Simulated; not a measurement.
A single layer of TiO₂ after relaxation (a trial structure of the 1T type):

```
CELL_PARAMETERS angstrom
2.97687 0.00000 0.00000
-1.48844 2.57805 0.00000
0.00000 0.00000 32.00000
ATOMIC_POSITIONS crystal
Ti 0.00000 0.00000 0.50000
O 0.33333 0.66667 0.53028
O 0.66667 0.33333 0.46972
```

The calculation used an electronic-structure code, DFT PBE+D3(BJ), scalar-relativistic, plane waves, PAW. Cutoff 420 eV; k points 12×12×1 on the computed 3-atom cell (Γ-centred); Gaussian smearing, width 0.02 eV; no spin polarisation. No periodic images along c.

```json
{
 "Band gap on the sampled k points": "2.74 eV",
 "Least direct gap": "2.91 eV",
 "Ionisation potential from the Kohn-Sham band edge": "8.31 eV",
 "Electron affinity from the Kohn-Sham band edge": "5.57 eV",
 "Bader charges (e)": "Ti1 2.23, O2 -1.11, O3 -1.11"
}
```

Path Γ–M–K–Γ, 16 steps a segment, one row in 2; levels in eV from the Fermi level, bands counted among those of the PAW valence electrons:

| k (1/Å) | point | band 10 | band 11 | band 12 | band 13 | band 14 | band 15 |
| --- | --- | --- | --- | --- | --- | --- | --- |
| 0.000 | Γ | -2.01 | -1.53 | -1.53 | 1.38 | 1.38 | 3.09 |
| 0.152 |  | -1.94 | -1.72 | -1.62 | 1.44 | 1.48 | 3.08 |
| 0.305 |  | -2.28 | -1.85 | -1.70 | 1.56 | 1.72 | 3.03 |
| 0.457 |  | -2.90 | -2.11 | -1.49 | 1.68 | 2.01 | 2.95 |
| 0.609 |  | -3.41 | -2.35 | -1.40 | 1.76 | 2.24 | 2.83 |
| 0.762 |  | -3.45 | -2.50 | -1.50 | 1.78 | 2.39 | 2.69 |
| 0.914 |  | -3.22 | -2.56 | -1.74 | 1.74 | 2.44 | 2.59 |
| 1.066 |  | -3.08 | -2.55 | -1.95 | 1.65 | 2.45 | 2.53 |
| 1.219 | M | -3.08 | -2.54 | -2.02 | 1.61 | 2.44 | 2.52 |
| 1.306 |  | -3.08 | -2.59 | -2.02 | 1.62 | 2.45 | 2.52 |
| 1.395 |  | -3.08 | -2.70 | -2.04 | 1.66 | 2.46 | 2.53 |
| 1.482 |  | -3.16 | -2.83 | -2.06 | 1.69 | 2.48 | 2.55 |
| 1.570 |  | -3.31 | -2.87 | -2.11 | 1.70 | 2.52 | 2.58 |
| 1.658 |  | -3.15 | -2.85 | -2.19 | 1.68 | 2.56 | 2.63 |
| 1.746 |  | -3.00 | -2.83 | -2.28 | 1.65 | 2.60 | 2.66 |
| 1.834 |  | -2.88 | -2.81 | -2.38 | 1.62 | 2.64 | 2.68 |
| 1.922 | K | -2.81 | -2.81 | -2.44 | 1.61 | 2.67 | 2.67 |
| 2.098 |  | -2.98 | -2.87 | -2.23 | 1.68 | 2.59 | 2.67 |
| 2.274 |  | -3.15 | -3.01 | -1.90 | 1.88 | 2.50 | 2.59 |
| 2.450 |  | -3.18 | -3.12 | -1.58 | 2.07 | 2.43 | 2.53 |
| 2.626 |  | -3.28 | -2.86 | -1.38 | 2.08 | 2.20 | 2.71 |
| 2.802 |  | -3.00 | -2.46 | -1.39 | 1.94 | 1.96 | 2.89 |
| 2.978 |  | -2.39 | -2.05 | -1.59 | 1.68 | 1.75 | 3.01 |
| 3.153 |  | -1.92 | -1.79 | -1.64 | 1.47 | 1.50 | 3.07 |
| 3.329 | Γ | -2.01 | -1.53 | -1.53 | 1.38 | 1.38 | 3.09 |

Cost: 1 run of about 0.43 core-minutes, on Intel Xeon 6975P-C (Granite Rapids) (shared hosts).